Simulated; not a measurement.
Input

```yaml
crystal:
  lattice:
    - [0.0, 6.5909752135, 12.4629758003]
    - [5.3931080158, 0.0, 12.4629758003]
    - [5.3931080158, 6.5909752135, 0.0]
  atoms:
    - { symbol: S, position: [0.3665752933, 0.4799855719, 0.4809950349] }
    - { symbol: S, position: [0.6724440999, 0.4809950349, 0.4799855719] }
    - { symbol: S, position: [0.4809950349, 0.6724440999, 0.3665752933] }
    - { symbol: S, position: [0.4799855719, 0.3665752933, 0.6724440999] }
    - { symbol: S, position: [0.5775559001, 0.7690049651, 0.7700144281] }
    - { symbol: S, position: [0.7690049651, 0.5775559001, 0.8834247067] }
    - { symbol: S, position: [0.7700144281, 0.8834247067, 0.5775559001] }
    - { symbol: S, position: [0.8834247067, 0.7700144281, 0.7690049651] }
    - { symbol: S, position: [0.2371246973, 0.3612314423, 0.4580804014] }
    - { symbol: S, position: [0.9435634589, 0.4580804014, 0.3612314423] }
    - { symbol: S, position: [0.4580804014, 0.9435634589, 0.2371246973] }
    - { symbol: S, position: [0.3612314423, 0.2371246973, 0.9435634589] }
    - { symbol: S, position: [0.3064365411, 0.7919195986, 0.8887685577] }
    - { symbol: S, position: [0.7919195986, 0.3064365411, 0.0128753027] }
    - { symbol: S, position: [0.8887685577, 0.0128753027, 0.3064365411] }
    - { symbol: S, position: [0.0128753027, 0.8887685577, 0.7919195986] }
    - { symbol: S, position: [0.4300484752, 0.3120139683, 0.3615776035] }
    - { symbol: S, position: [0.896359953, 0.3615776035, 0.3120139683] }
    - { symbol: S, position: [0.3615776035, 0.896359953, 0.4300484752] }
    - { symbol: S, position: [0.3120139683, 0.4300484752, 0.896359953] }
    - { symbol: S, position: [0.353640047, 0.8884223965, 0.9379860317] }
    - { symbol: S, position: [0.8884223965, 0.353640047, 0.8199515248] }
    - { symbol: S, position: [0.9379860317, 0.8199515248, 0.353640047] }
    - { symbol: S, position: [0.8199515248, 0.9379860317, 0.8884223965] }
    - { symbol: S, position: [0.8727459383, 0.6343208557, 0.1921765967] }
    - { symbol: S, position: [0.6343208557, 0.8727459383, 0.3007566093] }
    - { symbol: S, position: [0.1921765967, 0.3007566093, 0.8727459383] }
    - { symbol: S, position: [0.3007566093, 0.1921765967, 0.6343208557] }
    - { symbol: S, position: [0.6156791443, 0.3772540617, 0.9492433907] }
    - { symbol: S, position: [0.0578234033, 0.9492433907, 0.3772540617] }
    - { symbol: S, position: [0.9492433907, 0.0578234033, 0.6156791443] }
    - { symbol: S, position: [0.3772540617, 0.6156791443, 0.0578234033] }
hamiltonian:
  xc: r2scan
  pseudopotentials:
    kind: paw_fr
    paw:
      S: "pseudopotentials/S.paw"
basis:
  ecutwfc: 500
  fft_grid_basis: typed
kpoints:
  mp_grid: { grid: [3, 3, 3], shift: [0, 0, 0] }
magnetization:
  noncollinear: true
  spin_orbit: true
scf:
  occupations: { method: fermi_dirac, width: 0.05 }
```

and its output:

```
Engine: dft, x86_64-unknown-linux-gnu
Pseudopotentials: kind: paw_fr
Pseudopotential: S, paw_fr, valence charge 6, recommended cutoff 500 eV (meta_gga) 
Functional definition: r2SCAN
  parameter k0 = 0.174
  parameter k1 = 0.065
  parameter a1 = 4.9479
  exchange = r2scan_x(k0 = k0, k1 = k1, a1 = a1)
  correlation = r2scan_c
non-collinear run that drives no moment, with spin-orbit: no starting moment large enough to seed its density (crystal.atoms[].spin), no starting occupations that ask for one, no magnetisation constraint and no magnetic field, so the semilocal B_xc is pinned to zero
Crystal: 32 atoms, lattice volume = 886.014 Å³
Basis set: ecut = 500 eV, 22471 PW (Γ), exchange–correlation on 432×400×256 points (64 copies of the dense FFT grid, shifted against one another)
Bands: 256, of which v1, the nominal top of the filled ones, is band 192 counted from 1 (191 counted from 0)
Symmetry: 8 space group operations + 8 with time reversal
Magnetic group: BNS 70.528 (UNI 626), of the structure as read, at distance tolerance 9.6e-5 Å
k-points: 8 of 27
Projection manifold: j_resolved (fully-relativistic pseudo-atomic orbitals)
Non-local potential: S, projectors of the file, l = 0: 2, l = 1: 4, l = 2: 4
PAW form: soft (Blöchl's): semilocal exchange-correlation on the pseudo side does not see the compensation charge
PAW frozen core: S, regenerated for the run's functional (the file was generated under x = pbe(κ = 0.804, μ = 0.2195149727645171), c = pbe(β = 0.06672455060314922))
PAW one-centre angular grid: S, 302 points (default); XC on 160 Gauss nodes
Initial density: superposition of atomic densities (chi_scale 0.1, normalization cell)
Initial wavefunctions: pseudopotential atomic-orbital guess
Functional: x = r2scan, c = r2scan; τ floored in thin density (d = 2e-4 eV/Å³)
iter 1 solved again at ethr=2.98e-3 eV; its pass at ethr=3.10e-3 eV (dr2=5.72e0 eV) is discarded
SCF iter   1: F=—  HF=-28976.279126 eV  |F-HF|=—  |Δ(HF+E_count)|=         —  Δρ=3.58e-2  dr2=5.70e0  dr2_τ=1.22e-1  dr2_m=0.00e0 (ungated)  ethr=2.98e-3  |M|=0.00e0 ∫|m|=0.00e0 μB  |m|>n=0.0e0 m-floor=0.0e0 τ_xc=0.0e0  β_m=0.30  ⟨swp⟩=1.8  Hψ=6217  notcnv=0
spin=Noncollinear: Resta preconditioning applied to the charge; magnetization (m_x, m_y, m_z) channels mix plain (no charge-response kernel on spin).
SCF iter   2: F=—  HF=-28976.546557 eV  |F-HF|=—  |Δ(HF+E_count)|=   2.67e-1  Δρ=2.63e-2  dr2=3.14e0  dr2_τ=7.43e-3  dr2_m=0.00e0 (ungated)  ethr=2.97e-3  |M|=0.00e0 ∫|m|=0.00e0 μB  |m|>n=0.0e0 m-floor=0.0e0 τ_xc=0.0e0  β_m=0.65  ⟨swp⟩=1.5  Hψ=1030  notcnv=0
SCF iter   3: F=—  HF=-28976.664727 eV  |F-HF|=—  |Δ(HF+E_count)|=   1.18e-1  Δρ=1.58e-3  dr2=1.77e-2  dr2_τ=2.22e-4  dr2_m=0.00e0 (ungated)  ethr=1.64e-3  |M|=0.00e0 ∫|m|=0.00e0 μB  |m|>n=0.0e0 m-floor=0.0e0 τ_xc=0.0e0  β_m=0.78  ⟨swp⟩=2.0  Hψ=1280  notcnv=0
SCF iter   4: F=—  HF=-28976.683339 eV  |F-HF|=—  |Δ(HF+E_count)|=   1.86e-2  Δρ=5.58e-4  dr2=2.60e-3  dr2_τ=2.92e-5  dr2_m=0.00e0 (ungated)  ethr=9.24e-6  |M|=0.00e0 ∫|m|=0.00e0 μB  |m|>n=0.0e0 m-floor=0.0e0 τ_xc=0.0e0  β_m=0.89  ⟨swp⟩=2.0  Hψ=1763  notcnv=0
SCF iter   5: F=—  HF=-28976.686200 eV  |F-HF|=—  |Δ(HF+E_count)|=   2.86e-3  Δρ=8.60e-5  dr2=1.19e-4  dr2_τ=2.53e-6  dr2_m=0.00e0 (ungated)  ethr=1.36e-6  |M|=0.00e0 ∫|m|=0.00e0 μB  |m|>n=0.0e0 m-floor=0.0e0 τ_xc=0.0e0  β_m=0.92  ⟨swp⟩=2.0  Hψ=1552  notcnv=0
SCF iter   6: F=—  HF=-28976.686307 eV  |F-HF|=—  |Δ(HF+E_count)|=   1.07e-4  Δρ=3.45e-5  dr2=1.82e-5  dr2_τ=2.45e-7  dr2_m=0.00e0 (ungated)  ethr=6.17e-8  |M|=0.00e0 ∫|m|=0.00e0 μB  |m|>n=0.0e0 m-floor=0.0e0 τ_xc=0.0e0  β_m=0.96  ⟨swp⟩=2.1  Hψ=1541  notcnv=0
SCF iter   7: F=—  HF=-28976.686297 eV  |F-HF|=—  |Δ(HF+E_count)|=   1.02e-5  Δρ=1.48e-5  dr2=4.84e-6  dr2_τ=7.71e-8  dr2_m=0.00e0 (ungated)  ethr=9.46e-9  |M|=0.00e0 ∫|m|=0.00e0 μB  |m|>n=0.0e0 m-floor=0.0e0 τ_xc=0.0e0  β_m=0.90  ⟨swp⟩=2.0  Hψ=1564  notcnv=0
SCF iter   8: F=—  HF=-28976.686297 eV  |F-HF|=—  |Δ(HF+E_count)|=   1.94e-7  Δρ=3.56e-6  dr2=1.90e-7  dr2_τ=3.15e-9  dr2_m=0.00e0 (ungated)  ethr=2.52e-9  |M|=0.00e0 ∫|m|=0.00e0 μB  |m|>n=0.0e0 m-floor=0.0e0 τ_xc=0.0e0  β_m=0.93  ⟨swp⟩=2.9  Hψ=1674  notcnv=0
SCF iter   9: F=-28976.686297 eV  HF=-28976.686297 eV  |F-HF|=7.29e-9  |Δ(HF+E_count)|=   8.04e-8  Δρ=1.19e-6  dr2=2.04e-8  dr2_τ=2.67e-10  dr2_m=0.00e0 (ungated)  ethr=5.21e-11  |M|=0.00e0 ∫|m|=0.00e0 μB  |m|>n=0.0e0 m-floor=0.0e0 τ_xc=0.0e0  ⟨swp⟩=3.0  Hψ=1989  notcnv=0
SCF 1 converged in 9 iterations: F = -28976.686297 eV  dr2 = 2.04e-8
SCF converged after 9 iterations
Magnetization: |M| = 0.0000 μB,  M = (+0.0000, +0.0000, +0.0000) μB
Absolute magnetization: 0.0000 μB (∫|m|)
  site 0: m = (+0.0000, +0.0000, +0.0000) μB, |m| = 0.0000 μB  (R = 0.85 Å)
  site 1: m = (+0.0000, +0.0000, +0.0000) μB, |m| = 0.0000 μB  (R = 0.85 Å)
  site 2: m = (+0.0000, +0.0000, +0.0000) μB, |m| = 0.0000 μB  (R = 0.85 Å)
  site 3: m = (+0.0000, +0.0000, +0.0000) μB, |m| = 0.0000 μB  (R = 0.85 Å)
  site 4: m = (+0.0000, +0.0000, +0.0000) μB, |m| = 0.0000 μB  (R = 0.85 Å)
  site 5: m = (+0.0000, +0.0000, +0.0000) μB, |m| = 0.0000 μB  (R = 0.85 Å)
  site 6: m = (+0.0000, +0.0000, +0.0000) μB, |m| = 0.0000 μB  (R = 0.85 Å)
  site 7: m = (+0.0000, +0.0000, +0.0000) μB, |m| = 0.0000 μB  (R = 0.85 Å)
  site 8: m = (+0.0000, +0.0000, +0.0000) μB, |m| = 0.0000 μB  (R = 0.85 Å)
  site 9: m = (+0.0000, +0.0000, +0.0000) μB, |m| = 0.0000 μB  (R = 0.85 Å)
  site 10: m = (+0.0000, +0.0000, +0.0000) μB, |m| = 0.0000 μB  (R = 0.85 Å)
  site 11: m = (+0.0000, +0.0000, +0.0000) μB, |m| = 0.0000 μB  (R = 0.85 Å)
  site 12: m = (+0.0000, +0.0000, +0.0000) μB, |m| = 0.0000 μB  (R = 0.85 Å)
  site 13: m = (+0.0000, +0.0000, +0.0000) μB, |m| = 0.0000 μB  (R = 0.85 Å)
  site 14: m = (+0.0000, +0.0000, +0.0000) μB, |m| = 0.0000 μB  (R = 0.85 Å)
  site 15: m = (+0.0000, +0.0000, +0.0000) μB, |m| = 0.0000 μB  (R = 0.85 Å)
  site 16: m = (+0.0000, +0.0000, +0.0000) μB, |m| = 0.0000 μB  (R = 0.85 Å)
  site 17: m = (+0.0000, +0.0000, +0.0000) μB, |m| = 0.0000 μB  (R = 0.85 Å)
  site 18: m = (+0.0000, +0.0000, +0.0000) μB, |m| = 0.0000 μB  (R = 0.85 Å)
  site 19: m = (+0.0000, +0.0000, +0.0000) μB, |m| = 0.0000 μB  (R = 0.85 Å)
  site 20: m = (+0.0000, +0.0000, +0.0000) μB, |m| = 0.0000 μB  (R = 0.85 Å)
  site 21: m = (+0.0000, +0.0000, +0.0000) μB, |m| = 0.0000 μB  (R = 0.85 Å)
  site 22: m = (+0.0000, +0.0000, +0.0000) μB, |m| = 0.0000 μB  (R = 0.85 Å)
  site 23: m = (+0.0000, +0.0000, +0.0000) μB, |m| = 0.0000 μB  (R = 0.85 Å)
  site 24: m = (+0.0000, +0.0000, +0.0000) μB, |m| = 0.0000 μB  (R = 0.85 Å)
  site 25: m = (+0.0000, +0.0000, +0.0000) μB, |m| = 0.0000 μB  (R = 0.85 Å)
  site 26: m = (+0.0000, +0.0000, +0.0000) μB, |m| = 0.0000 μB  (R = 0.85 Å)
  site 27: m = (+0.0000, +0.0000, +0.0000) μB, |m| = 0.0000 μB  (R = 0.85 Å)
  site 28: m = (+0.0000, +0.0000, +0.0000) μB, |m| = 0.0000 μB  (R = 0.85 Å)
  site 29: m = (+0.0000, +0.0000, +0.0000) μB, |m| = 0.0000 μB  (R = 0.85 Å)
  site 30: m = (+0.0000, +0.0000, +0.0000) μB, |m| = 0.0000 μB  (R = 0.85 Å)
  site 31: m = (+0.0000, +0.0000, +0.0000) μB, |m| = 0.0000 μB  (R = 0.85 Å)
Free energy (F): -28976.686297 eV
Harris-Foulkes:  -28976.686297 eV  (|F-HF|=7.29e-9)
Internal energy: -28976.686297 eV  (E = F + TS)
E sigma→0 (E₀):  -28976.686297 eV
Fermi energy:    3.234943 eV
--- Per-component energies (eV) ---
  E_band       = -856.532774
  E_kinetic    = 3379.010234
  E_local      = -6325.353132  (includes V_loc(G=0)·N_el)
  E_nonlocal   = 919.322019
  E_hartree    = 2090.584287
  E_xc         = -2906.666925
  E_vxc        = -2998.817294  (∫ρ·V_xc dr)
  E_paw        = -19492.772730  (= ΣΔE_a)
  E_vpaw       = -163.088361  (= ΣTr[D̂ρ^β])
  E_aug_tail   = 0.000030  (compensation charges beyond the density's cutoff)
  E_vtau       = 151.226611  (kinetic-family band-sum trace: ∫τ·v_τ [+ j·A + Jᵃ·Aᵃ] dr)
  E_ewald      = -6637.305738
  E_core_change = -3.504342  (= ΣΔE_core)
  E_smearing   = -0.000000  (= −TS)
  E_closure    = -0.000000  (closes the sum)
  Σ components = -28976.686297   (vs F -28976.686297, Δ=0.00e0)
```

Command:

```sh
dft run input.yaml --threads 10 --pin off --max-ram 40960MiB --backend cpu --events-out ev --progress --plain --runs-dir out
```

On 10 threads of Intel(R) Xeon(R) Platinum 8259CL CPU @ 2.50GHz (Skylake/Cascade Lake) (shared host) this took about 230 s of wall time and 2000 s of CPU time.
